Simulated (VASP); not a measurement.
# HfO₂: optical spectrum of independent particles, by functional and spin-orbit coupling

HfO₂, P4_2/mnm (no. 136), 6 atoms in the cell.

| Functional | Spin-orbit coupling | ε at zero frequency, electronic | Refractive index at 633 nm | Refractive index at 1064 nm | Direct gap on the mesh (eV) | Time (s) |
|---|---|---|---|---|---|---|
| PBE | no | 4.65 | 2.21 | 2.17 | 3.98 | 31 |
| LDA | no | 4.84 | 2.26 | 2.22 | 3.78 | 29 |
| PBEsol | no | 4.76 | 2.24 | 2.20 | 3.87 | 31 |
| r2SCAN | no | 4.21 | 2.09 | 2.06 | 4.53 | 171 |
| TB-mBJ | no | 3.53 | 1.91 | 1.89 | 5.70 | 206 |
| SCAN | no | 4.31 | 2.12 | 2.09 | 4.40 | 171 |
| PBE | yes | 4.68 | 2.22 | 2.18 | 3.95 | 120 |
| TB-mBJ | yes | 3.56 | 1.91 | 1.90 | 5.64 | 1199 |

Limits: The 6×6×8 mesh is coarse for a spectrum: peaks stand apart that a denser mesh merges; rows 1, 2, 3, 4, 5, 6: spin-orbit coupling is left out, which can matter with atoms this heavy; the pull between electron and hole is left out; rows 1, 2, 3, 4, 6, 7: the onset follows the functional's gap, which semilocal functionals usually make too small; ε and the spectrum are means over the tensor's diagonal, which can differ by direction here.

## Input of the first row

INCAR:
```
SYSTEM = HfO2
ALGO = Normal ; CSHIFT = 0.1
EDIFF = 1E-7 ; ENCUT = 460
GGA = PE ; ISMEAR = 0
KPAR = 4 ; LASPH = .True.
LCHARG = .False. ; LOPTICS = .True.
LWAVE = .True. ; NBANDS = 54
NEDOS = 2000 ; PREC = Accurate
SIGMA = 0.02
```

KPOINTS:
```
k-points
0
Gamma
  6 6 8
```

POSCAR:
```
HfO2
1.0
    4.8135329900      0.0000000000      0.0000000000
    0.0000000000      4.8135329900      0.0000000000
    0.0000000000      0.0000000000      3.2054154100
Hf O
2 4
Direct
    0.5000000000      0.5000000000      0.5000000000
    0.0000000000      0.0000000000      0.0000000000
    0.8050448800      0.1949551200      0.5000000000
    0.6949551200      0.6949551200      0.0000000000
    0.3050448800      0.3050448800      0.0000000000
    0.1949551200      0.8050448800      0.5000000000
```

Commands:
```
cat potpaw_PBE.64/Hf_pv/POTCAR potpaw_PBE.64/O/POTCAR > POTCAR
mpirun -np 4 vasp_std > vasp.out
```

Changes of row 7 against the first:
```
- NBANDS = 54
+ NBANDS = 108
+ LSORBIT = True
+ MAGMOM = 18*0
+ GGA_COMPAT = False
- mpirun -np 4 vasp_std > vasp.out
+ mpirun -np 4 vasp_ncl > vasp.out
```

VASP 6.6.1 took 31 s on 4 cores (AMD EPYC 9R45 (Zen 5)), a shared host.
